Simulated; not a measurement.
# Ta3Se6 sheet: levels of theory

The task, for Ta3Se6 sheet: compare levels of theory; the runs are relaxing the atoms and single point.

Program: an electronic-structure code. Level of theory: DFT PBE+D3(BJ), scalar-relativistic, plane waves, PAW, and further levels as typed in the inputs. These are calculated values, not measurements.

## Step 1: The system as given

It takes space group P-6m2 (No. 187, hexagonal). The conventional cell has a = 3.436 Å, b = 3.436 Å, c = 34.060 Å, α = 90.00°, β = 90.00°, γ = 120.00°. Around Se (site symmetry 3m) lie 3 Ta at 2.60 Å. Ta (site symmetry 3m) has 6 Se at 2.60 Å as nearest neighbours. Ta (site symmetry -6m2) is surrounded by 6 Se at 2.60 Å.

As a file:

```cif
data_structure
_symmetry_space_group_name_H-M 'P 1'
_symmetry_Int_Tables_number 1
_cell_length_a 3.4360
_cell_length_b 3.4360
_cell_length_c 34.0600
_cell_angle_alpha 90.000
_cell_angle_beta 90.000
_cell_angle_gamma 120.000
_cell_volume 348.24
loop_
_atom_site_label
_atom_site_type_symbol
_atom_site_fract_x
_atom_site_fract_y
_atom_site_fract_z
_atom_site_occupancy
Se1 Se 0.66667 0.33333 0.26424 1
Ta1 Ta 0.33333 0.66667 0.31356 1
Se2 Se 0.66667 0.33333 0.36289 1
Se3 Se 0.33333 0.66667 0.45068 1
Ta2 Ta 0.66667 0.33333 0.50000 1
Se4 Se 0.33333 0.66667 0.54932 1
Se5 Se 0.66667 0.33333 0.63711 1
Ta3 Ta 0.33333 0.66667 0.68644 1
Se6 Se 0.66667 0.33333 0.73576 1
```

## Step 2: Relaxing the atoms: Ta3Se6 sheet, no spin

Input file input.yaml:

```yaml
crystal:
  lattice:
    - [3.436, 0.0, 0.0]
    - [-1.718, 2.9756632874, 0.0]
    - [0.0, 0.0, 34.06]
  atoms:
    - { symbol: Se, position: [0.6666666667, 0.3333333333, 0.2642395772] }
    - { symbol: Ta, position: [0.3333333333, 0.6666666667, 0.3135642983] }
    - { symbol: Se, position: [0.6666666667, 0.3333333333, 0.3628890194] }
    - { symbol: Se, position: [0.3333333333, 0.6666666667, 0.4506752789] }
    - { symbol: Ta, position: [0.6666666667, 0.3333333333, 0.5] }
    - { symbol: Se, position: [0.3333333333, 0.6666666667, 0.5493247211] }
    - { symbol: Se, position: [0.6666666667, 0.3333333333, 0.6371109806] }
    - { symbol: Ta, position: [0.3333333333, 0.6666666667, 0.6864357017] }
    - { symbol: Se, position: [0.6666666667, 0.3333333333, 0.7357604228] }
  periodic: [true, true, false]
scf:
  occupations: { method: gaussian, width: 0.05 }
  n_extra_bands: 6
output:
  forces: true
  stress: false
  write_density: true
  write_potential: true
  elf: true
  volumetric_format: npy
kpoints:
  mp_grid: { grid: [16, 16, 1] }
hamiltonian:
  xc: pbe
  dispersion: d3bj
relax:
  f_tol: 0.01
  max_steps: 100
```

Started as:

```sh
> dft run input.yaml --threads 8 --pin off --max-ram 32768MiB --backend cpu --events-out ev --progress --plain --runs-dir out
```

Standard output, shortened:

```text
Warning: crystal.periodic: the lattice vector that does not repeat stood 0.000° off the slab's normal, 34.060 Å along it as the deck builds it. The run solves the slab on a vector along the normal, 55.920 Å long, with every atom where it was (on the deck's vector they left 18.00 Å outside [...]
Warning: RAYON_NUM_THREADS=8 ignored (pool sized by the plan → 8); use --threads N
[...]
scf.n_extra_bands = 6 over 68 filled bands (N_el = 135.0): the run solves 74 bands
[...]
Pseudopotentials: kind: paw
Pseudopotential: Se, paw, valence charge 16, recommended cutoff 420 eV (normal), Se.paw
Pseudopotential: Ta, paw, valence charge 13, recommended cutoff 420 eV (normal), Ta.paw
Functional definition: PBE
[...]
Crystal: 9 atoms, lattice volume = 571.747 Å³
Basis set: ecut = 420 eV, 11131 PW (Γ), exchange–correlation on 48×48×750 points (8 copies of the dense FFT grid, shifted against one another)
Bands: 74, of which v1, the nominal top of the filled ones, is band 68 counted from 1 (67 counted from 0)
Symmetry: 12 space group operations
Space group: P-6m2 (ITA 187), of the structure as read, at distance tolerance 8.3e-5 Å
k-points: 30 of 256 (time reversal used)
[...]
SCF iter   1: F=—  HF=-62622.087893 eV  |F-HF|=—  |Δ(HF+E_count)|=         —  Δρ=3.14e-3  dr2=8.92e-1  ethr=1.77e-3  ⟨swp⟩=10.1  Hψ=11111  notcnv=0  defer=14
[...]
relax step   1: F+E_penalty+E_count = -62622.08558735 eV  Δ(F+E_penalty+E_count) = +0.000e0 eV  max|allowed force component| = 1.339e-1 eV/Å  Δτ_max = 0.0000 Å  (7 SCF iters, dr2 threshold 2.50e-6 eV, accepted)
[...]
WARN: The input density's exchange-correlation potential varies sharply where the density is thin. Do not read a vacuum level from v_tot or v_xc, or from such a field of the output density. On a cell that repeats whose density bears no net charge and no dipole along the vacuum's axis use [...]
SCF converged after 7 iterations
Free energy (F): -62622.086765 eV
[...]
E sigma→0 (E₀):  -62622.081344 eV
Entropy (-TS):   -0.010842 eV (-1.205 meV/atom)
Fermi energy:    -5.414076 eV
[...]
--- Forces (eV/Å), atoms counted from 1 ---
  atom   1  Se     0.00000000    -0.00000000    -0.00130386
  atom   2  Ta     0.00000000     0.00000000    -0.00175490
  atom   3  Se     0.00000000     0.00000000     0.00110392
  atom   4  Se    -0.00000000    -0.00000000    -0.00368460
  atom   5  Ta     0.00000000    -0.00000000     0.00000000
  atom   6  Se    -0.00000000    -0.00000000     0.00368460
  atom   7  Se    -0.00000000     0.00000000    -0.00110392
  atom   8  Ta    -0.00000000     0.00000000     0.00175490
[...]
--- Band table (eV; the first three rows and the last of 30) ---
[...]
  the weakly bound empty levels are not read free of the cell's end (no_gap_told)
--- Relaxed structure (3 steps of the walk, 2 accepted, 0 SCFs on fresh bases) ---
  F+E_penalty+E_count = -62622.08676474 eV   max|allowed force component| = 3.685e-3 eV/Å
  cell:  # Å, volume = 571.7473 Å³
    - [3.4359999999980766, 0.0, 0.0]
    - [-1.7179999999990383, 2.9756632874016655, 0.0]
    - [0.0, 0.0, 55.920000002272005]
  atoms:
    - { symbol: Se, position: [0.6666666666666669, 0.3333333333333334, 0.1609367806205423] }
    - { symbol: Ta, position: [0.33333333333333337, 0.6666666666666667, 0.19107850374752644] }
    - { symbol: Se, position: [0.6666666666666669, 0.3333333333333334, 0.2209832793414618] }
    - { symbol: Se, position: [0.33333333333333337, 0.6666666666666667, 0.27457509002442176] }
    - { symbol: Ta, position: [0.6666666666666669, 0.3333333333333334, 0.30454220313498] }
    - { symbol: Se, position: [0.33333333333333337, 0.6666666666666667, 0.3345093162455381] }
    - { symbol: Se, position: [0.6666666666666669, 0.3333333333333334, 0.3881011269284981] }
    - { symbol: Ta, position: [0.33333333333333337, 0.6666666666666667, 0.41800590252243347] }
    - { symbol: Se, position: [0.6666666666666669, 0.3333333333333334, 0.4481476256494175] }
```

It took 88 s on 8 threads of AMD EPYC 7R43 (Zen 3), shared host; peak memory 2.7 GiB.

Relaxation path:

| step | energy from step 1 (eV/cell) | largest force component (eV/Å) |
| --- | --- | --- |
| 1 | 0.0000 | 0.1339 |
| 2 | 0.0014 | 0.1360 |
| 3 | -0.0012 | 0.0037 |

Step 1 is the start. Step 2 was tried and not accepted.

Density in a lattice plane of the grid's cell (edges 3.44 and 55.92 Å, at 0.333 of the third edge), which holds Se and Ta.

Values in e/Å³, 12 rows by 6 columns:
```
 0.00  0.00  0.00  0.00  0.00  0.00
 0.00  0.00  0.00  0.00  0.00  0.00
 0.00  0.00  0.00  0.00  0.00  0.00
 0.00  0.00  0.00  0.00  0.00  0.00
 0.00  0.00  0.00  0.00  0.00  0.00
 0.00  0.00  0.00  0.00  0.00  0.00
 0.31  0.55  0.31  0.22  0.21  0.22
 0.36  0.51  0.36  0.18  0.12  0.18
 0.05  0.05  0.05  0.06  0.07  0.06
 0.37  0.16  0.37  2.19 19.11  2.18
 0.00  0.00  0.00  0.00  0.00  0.00
 0.00  0.00  0.00  0.00  0.00  0.00
```
Columns run along the first of these edges and rows up along the second, over one cell in 6 and 12 even steps from the bottom left corner. Atoms in the plane (fractional): Se at (0.67, 0.16), Se at (0.67, 0.22), Ta at (0.67, 0.30), Se at (0.67, 0.39), Se at (0.67, 0.45).

ELF in the same plane.

Ten even steps from ' ' (0.00) to '@' (0.85):
```
            
            
            
            
            
            
            
            
            
            
##..##%%..%%
**..**%%##%%
++##++      
..==..%%::%%
  ..    ::  
::..::******
##  ##@@@@@@
            
            
            
```
Columns run along the first of these edges and rows up along the second, over one cell in 6 and 20 even steps from the bottom left corner. Atoms in the plane (fractional): Se at (0.67, 0.16), Se at (0.67, 0.22), Ta at (0.67, 0.30), Se at (0.67, 0.39), Se at (0.67, 0.45).

Both are smooth fields of the valence electrons: close to the nuclei they are not physical.

Maxima of ELF outside the ion cores: 0.89 beside Se, off the lines to its neighbours, 0.9 Å from Se; 0.80 on the Se–Ta line, 0.9 Å from Se.

## Step 3: Single point: LDA

It takes the final geometry of step 2.

Input file input.yaml:

```yaml
crystal:
  lattice:
    - [3.436, 0.0, 0.0]
    - [-1.718, 2.9756632874, 0.0]
    - [0.0, 0.0, 55.9200000023]
  atoms:
    - { symbol: Se, position: [0.6666666667, 0.3333333333, 0.1609367806] }
    - { symbol: Ta, position: [0.3333333333, 0.6666666667, 0.1910785037] }
    - { symbol: Se, position: [0.6666666667, 0.3333333333, 0.2209832793] }
    - { symbol: Se, position: [0.3333333333, 0.6666666667, 0.27457509] }
    - { symbol: Ta, position: [0.6666666667, 0.3333333333, 0.3045422031] }
    - { symbol: Se, position: [0.3333333333, 0.6666666667, 0.3345093162] }
    - { symbol: Se, position: [0.6666666667, 0.3333333333, 0.3881011269] }
    - { symbol: Ta, position: [0.3333333333, 0.6666666667, 0.4180059025] }
    - { symbol: Se, position: [0.6666666667, 0.3333333333, 0.4481476256] }
  periodic: [true, true, false]
scf:
  occupations: { method: gaussian, width: 0.05 }
  n_extra_bands: 8
output:
  eigenvalues: true
kpoints:
  mp_grid: { grid: [16, 16, 1] }
hamiltonian:
  xc: lda
```

Started as:

```sh
> dft run input.yaml --threads 8 --pin off --max-ram 32768MiB --backend cpu --events-out ev --progress --plain --runs-dir out
```

Standard output, shortened:

```text
Warning: RAYON_NUM_THREADS=8 ignored (pool sized by the plan → 8); use --threads N
scf.n_extra_bands = 8 over 68 filled bands (N_el = 135.0): the run solves 76 bands
[...]
[... 3 set-up lines as earlier in the session ...]
Functional definition: SPW92
[...]
Crystal: 9 atoms, lattice volume = 571.747 Å³
Basis set: ecut = 420 eV, 11131 PW (Γ)
Bands: 76, of which v1, the nominal top of the filled ones, is band 68 counted from 1 (67 counted from 0)
[... 2 set-up lines as earlier in the session ...]
k-points: 30 of 256 (time reversal used)
[...]
SCF iter   1: F=—  HF=-61354.661782 eV  |F-HF|=—  |Δ(HF+E_count)|=         —  Δρ=3.75e-3  dr2=8.42e-1  ethr=1.77e-3  ⟨swp⟩=10.2  Hψ=11264  notcnv=0  defer=21
[...]
SCF iter   8: F=-61354.655166 eV  HF=-61354.655166 eV  |F-HF|=4.80e-9  |Δ(HF+E_count)|=   3.74e-9  Δρ=1.62e-6  dr2=3.12e-8  ethr=7.41e-11  ⟨swp⟩=14.3  Hψ=9321  notcnv=0
[...]
SCF converged after 8 iterations
Free energy (F): -61354.655166 eV
[...]
E sigma→0 (E₀):  -61354.649557 eV
Entropy (-TS):   -0.011219 eV (-1.247 meV/atom)
Fermi energy:    -5.698948 eV
[...]
--- Band table (eV; the first three rows and the last of 30) ---
[...]
```

It took 23 s on 8 threads of AMD EPYC 7R43 (Zen 3), shared host; peak memory 2.3 GiB.

## Step 4: Single point: PBE

It takes the final geometry of step 2.

Edit input.yaml of step 3 so:

```diff
@@ -24,2 +24,2 @@
 hamiltonian:
-  xc: lda
+  xc: pbe
```

Started as:

```sh
> dft run input.yaml --threads 8 --pin off --max-ram 32768MiB --backend cpu --events-out ev --progress --plain --runs-dir out
```

Standard output, shortened:

```text
Warning: RAYON_NUM_THREADS=8 ignored (pool sized by the plan → 8); use --threads N
scf.n_extra_bands = 8 over 68 filled bands (N_el = 135.0): the run solves 76 bands
[...]
[... 4 set-up lines as earlier in the session ...]
[...]
Crystal: 9 atoms, lattice volume = 571.747 Å³
Basis set: ecut = 420 eV, 11131 PW (Γ)
Bands: 76, of which v1, the nominal top of the filled ones, is band 68 counted from 1 (67 counted from 0)
[... 2 set-up lines as earlier in the session ...]
k-points: 30 of 256 (time reversal used)
[...]
SCF iter   1: F=—  HF=-62618.472263 eV  |F-HF|=—  |Δ(HF+E_count)|=         —  Δρ=3.16e-3  dr2=9.57e-1  ethr=1.77e-3  ⟨swp⟩=10.1  Hψ=11159  notcnv=0  defer=22
[...]
SCF iter   9: F=-62618.468445 eV  HF=-62618.468445 eV  |F-HF|=7.86e-10  |Δ(HF+E_count)|=   2.28e-8  Δρ=5.96e-7  dr2=4.71e-9  ethr=7.41e-11  ⟨swp⟩=2.3  Hψ=4208  notcnv=0
[...]
SCF converged after 9 iterations
Free energy (F): -62618.468445 eV
[...]
E sigma→0 (E₀):  -62618.463024 eV
Entropy (-TS):   -0.010842 eV (-1.205 meV/atom)
Fermi energy:    -5.414044 eV
[...]
--- Band table (eV; the first three rows and the last of 30) ---
[...]
```

Run time: 25 s. Hardware: 8 threads of AMD EPYC 7R43 (Zen 3), shared host; peak memory 2.4 GiB.

## Step 5: Single point: r2SCAN

It takes the final geometry of step 2.

Edit input.yaml of step 4 so:

```diff
@@ -21,2 +21,6 @@
   eigenvalues: true
+  write_density: true
+  write_potential: true
+  elf: true
+  volumetric_format: npy
 kpoints:
@@ -24,2 +28,2 @@
 hamiltonian:
-  xc: pbe
+  xc: r2scan
```

Started as:

```sh
> dft run input.yaml --threads 8 --pin off --max-ram 32768MiB --backend cpu --events-out ev --progress --plain --runs-dir out
```

Standard output, shortened:

```text
Warning: RAYON_NUM_THREADS=8 ignored (pool sized by the plan → 8); use --threads N
scf.n_extra_bands = 8 over 68 filled bands (N_el = 135.0): the run solves 76 bands
[...]
[... 1 set-up line as earlier in the session ...]
Pseudopotential: Se, paw, valence charge 16, recommended cutoff 500 eV (meta_gga), Se.paw
Pseudopotential: Ta, paw, valence charge 13, recommended cutoff 500 eV (meta_gga), Ta.paw
Functional definition: r2SCAN
[...]
Crystal: 9 atoms, lattice volume = 571.747 Å³
Basis set: ecut = 500 eV, 14591 PW (Γ), exchange–correlation on 108×108×1728 points (64 copies of the dense FFT grid, shifted against one another)
Bands: 76, of which v1, the nominal top of the filled ones, is band 68 counted from 1 (67 counted from 0)
[... 2 set-up lines as earlier in the session ...]
k-points: 30 of 256 (time reversal used)
[...]
SCF iter   1: F=—  HF=-62709.846882 eV  |F-HF|=—  |Δ(HF+E_count)|=         —  Δρ=5.19e-3  dr2=1.18e0  dr2_τ=7.46e-2  ethr=1.77e-3  ⟨swp⟩=9.9  Hψ=11175  notcnv=0  defer=18
[...]
SCF iter   9: F=-62709.924754 eV  HF=-62709.924754 eV  |F-HF|=3.77e-9  |Δ(HF+E_count)|=   3.17e-8  Δρ=1.47e-6  dr2=1.76e-8  dr2_τ=5.94e-10  ethr=7.41e-11  ⟨swp⟩=14.5  Hψ=8439  notcnv=0
[...]
WARN: The output density's exchange-correlation potential varies sharply where the density is thin. Do not read a vacuum level from v_tot or v_xc, or from such a field of the output density. On a cell that repeats whose density bears no net charge and no dipole along the vacuum's axis use [...]
SCF converged after 9 iterations
Free energy (F): -62709.924754 eV
[...]
E sigma→0 (E₀):  -62709.919700 eV
Entropy (-TS):   -0.010107 eV (-1.123 meV/atom)
Fermi energy:    -5.563452 eV
[...]
--- Band table (eV; the first three rows and the last of 30) ---
[...]
```

Run time: 74 s. Hardware: 8 threads of AMD EPYC 7R43 (Zen 3), shared host; peak memory 4.4 GiB.

Density in a lattice plane of the grid's cell (edges 3.44 and 55.92 Å, at 0.333 of the third edge), which holds Se and Ta.

Ten even steps from ' ' (0.00 e/Å³) to '@' (40.90 e/Å³):
```
            
            
            
            
            
            
            
            
            
            
        @@  
            
            
        ..  
            
            
            
            
            
            
```
Columns run along the first of these edges and rows up along the second, over one cell in 6 and 20 even steps from the bottom left corner. Atoms in the plane (fractional): Se at (0.67, 0.16), Se at (0.67, 0.22), Ta at (0.67, 0.30), Se at (0.67, 0.39), Se at (0.67, 0.45).

ELF in the same plane.

Ten even steps from ' ' (0.00) to '@' (0.85):
```
            
            
            
            
            
            
            
            
            
            
%%..%%##..##
**..**%%##%%
++%%++      
..==..%%::%%
  ..    ::  
::..::******
##  ##@@@@@@
            
            
            
```
Columns run along the first of these edges and rows up along the second, over one cell in 6 and 20 even steps from the bottom left corner. Atoms in the plane (fractional): Se at (0.67, 0.16), Se at (0.67, 0.22), Ta at (0.67, 0.30), Se at (0.67, 0.39), Se at (0.67, 0.45).

Both are smooth fields of the valence electrons: close to the nuclei they are not physical.

Maxima of ELF outside the ion cores: 0.89 beside Se, off the lines to its neighbours, 0.9 Å from Se; 0.81 on the Se–Ta line, 0.9 Å from Se.

## Step 6: Single point: HSE06, mesh 6×6×1

It takes the final geometry of step 2.

Edit input.yaml of step 5 so:

```diff
@@ -21,9 +21,5 @@
   eigenvalues: true
-  write_density: true
-  write_potential: true
-  elf: true
-  volumetric_format: npy
 kpoints:
-  mp_grid: { grid: [16, 16, 1] }
+  mp_grid: { grid: [6, 6, 1] }
 hamiltonian:
-  xc: r2scan
+  xc: hse06
```

Started as:

```sh
> dft run input.yaml --threads 8 --pin off --max-ram 32768MiB --backend cpu --events-out ev --progress --plain --runs-dir out
```

Standard output, shortened:

```text
Warning: RAYON_NUM_THREADS=8 ignored (pool sized by the plan → 8); use --threads N
scf.n_extra_bands = 8 over 68 filled bands (N_el = 135.0): the run solves 76 bands
[...]
[... 3 set-up lines as earlier in the session ...]
Functional definition: HSE06
[...]
Crystal: 9 atoms, lattice volume = 571.747 Å³
Basis set: ecut = 420 eV, 11131 PW (Γ)
Bands: 76, of which v1, the nominal top of the filled ones, is band 68 counted from 1 (67 counted from 0)
[... 2 set-up lines as earlier in the session ...]
k-points: 7 of 36 (time reversal used)
[...]
SCF iter   1: F=—  HF=-62618.502313 eV  |F-HF|=—  |Δ(HF+E_count)|=         —  Δρ=4.29e-3  dr2=8.36e-1  ethr=1.77e-3  ⟨swp⟩=7.1  Hψ=2217  notcnv=0
[...]
SCF 2 stopped early in 17 iterations: F = -62629.455036 eV  dr2 = 1.79e-5
hybrid outer 1: dexx = +3.607e-2 eV, tail = 3.61e-4 eV
[...]
Frozen-core exchange: fock
[...]
SCF iter   8: F=-62629.455800 eV  HF=-62629.455800 eV  |F-HF|=2.79e-9  |Δ(HF+E_count)|=  7.49e-10  Δρ=2.36e-7  dr2=4.80e-8  ethr=4.69e-11  ⟨swp⟩=2.1  Hψ=1019  notcnv=0
[...]
hybrid outer 2: dexx = +5.302e-6 eV, tail = 1.97e-7 eV, Δε = 2.00e-3 eV (about 8.42e-5 eV left of the loop's levels)
hybrid SCF converged: 2 outer / 25 inner (+18 warm-up), last move |dexx| = 5.30e-6 eV, tail = 1.97e-7 eV
Stability not checked: this state was not tested for a lower state beside it, because the functional holds exact exchange (a hybrid, or Hartree-Fock), whose exchange loop this test does not read (fock_operator; see scf.lower_state_search)
Free energy (F): -62629.455801 eV
Frozen-core exchange: fock
[...]
E sigma→0 (E₀):  -62629.450337 eV
Entropy (-TS):   -0.010928 eV (-1.214 meV/atom)
Fermi energy:    -5.540199 eV
[...]
--- Band table (eV; the first three rows and the last of 7) ---
[...]
  the weakly bound empty levels are not read free of the cell's end (exact_exchange)
```

Wall time 2.7 min (8 threads of AMD EPYC 7R43 (Zen 3), shared host); peak memory 11 GiB.

## Step 7: Summary of results

| step | level | k mesh | energy (eV) | gap on the mesh (eV) | time |
| --- | --- | --- | --- | --- | --- |
| 2 | PBE+D3(BJ) | 16×16×1 | -62622.081 | 0.00 | 88 s |
| 3 | LDA | 16×16×1 | -61354.650 | 0.00 | 23 s |
| 4 | PBE | 16×16×1 | -62618.463 | 0.00 | 25 s |
| 5 | r2SCAN | 16×16×1 | -62709.920 | 0.00 | 74 s |
| 6 | HSE06 | 6×6×1 | -62629.450 | 0.00 | 2.7 min |

Totals of different systems or levels have different zeros; only balanced differences at one level mean anything.

In words: The runs treat Ta without spin-orbit coupling. Spin polarisation is off in the runs that give these values; a magnetic solution could lie lower.
